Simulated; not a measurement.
# Two states of NiAgS₂

```xyz
8
Lattice="-0.0611 5.6570 0.0108 5.6887 -0.0611 -0.0518 2.8609 2.7881 -5.1890" Properties=species:S:1:pos:R:3 pbc="T T T"
Ag    5.4172    5.6038   -0.1148
Ag    2.7814    5.5838   -2.6328
S     4.1682    4.3036   -3.9421
S     1.5230    4.0160   -1.3376
S     6.7544    6.8731   -3.7464
S     4.4517    1.4943   -1.5468
Ni    5.7772    5.6729   -5.1339
Ni    5.7406    2.7088   -2.5993
```

Method: r2SCAN; PAW, plane waves to 500 eV, 4×4×4 Γ-centred mesh, gaussian occupations (width 0.0174 eV), atoms fixed.

State A: Ni7 up, Ni8 up (collinear spin). State B: Ni7 down, Ni8 up (collinear spin).

Q: Which state is lower, and how do they differ?

A: State B is lower by 15.1 meV an atom at zero smearing.

```tsv
state	free energy (meV/atom)	largest moment in a small sphere (μB)	net moment (μB/cell)	gap on mesh (eV)	pressure (GPa)	largest force (eV/Å)
A	15.1	1.14	2.98	metal	-1.4	2.51
B	0.0	1.16	0.19	metal	-1.6	2.79
```

Origin: a cell with some sites substituted, so it need not be a known compound. Caveats: semilocal functionals often miss the gap of such magnets; the k mesh is coarse if the cell is a metal; atoms or cell far from equilibrium.

Run times: two timed runs behind this (inputs of 8 atoms) took 3.3 min of wall time each, on one thread (processor not recorded). The program was a development build.
